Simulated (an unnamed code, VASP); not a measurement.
Two plane-wave programs on Cl

```
Cl
1.0
     3.09383    1.78622    4.64169
    -3.09383    1.78622    4.64169
     0.00000   -3.57245    4.64169
Cl
5
Cartesian
  1.5251 0.9309 3.4813
  -1.5687 0.8553 3.4813
  0.0436 -1.7862 3.4813
  0.0000 0.0000 10.1914
  0.0000 0.0000 4.6417
```

Alike in both runs: task relaxation of cell and atoms; functional PBE; k mesh 3 × 3 × 3; occupations gaussian, width 0.1 eV; no spin polarisation.

|  | VASP | unnamed code |
| --- | --- | --- |
| version | VASP 6.6.1 | unnamed code |
| potentials or method | VASP PAW PBE potentials, release 64 (Cl) | scalar-relativistic, plane waves, PAW |
| plane-wave cutoff (eV) | 600 | 420 |
| valence electrons in the cell | 35 | 35 |

```tsv
	VASP	unnamed code	unnamed code less VASP
gap on the k mesh at the Fermi level, each at its own relaxed structure (eV)	none	none	-
relaxed volume (Å³/atom)	48.28	46.73	-1.554
relaxed cell length with the largest relative difference (Å)	6.279	6.194	-0.0853
energy change over the relaxation (meV/atom)	-529	-539	-9.4
```

A gap of «none» marks a metal or a gap that the smearing closes.

Caveats: the k mesh is coarse (spacing up to 0.42 Å⁻¹), so the values aren't converged; the volume moved by over 15 % (VASP); an odd number of electrons without spin polarisation forces a metal; a magnetic or distorted state may lie lower.
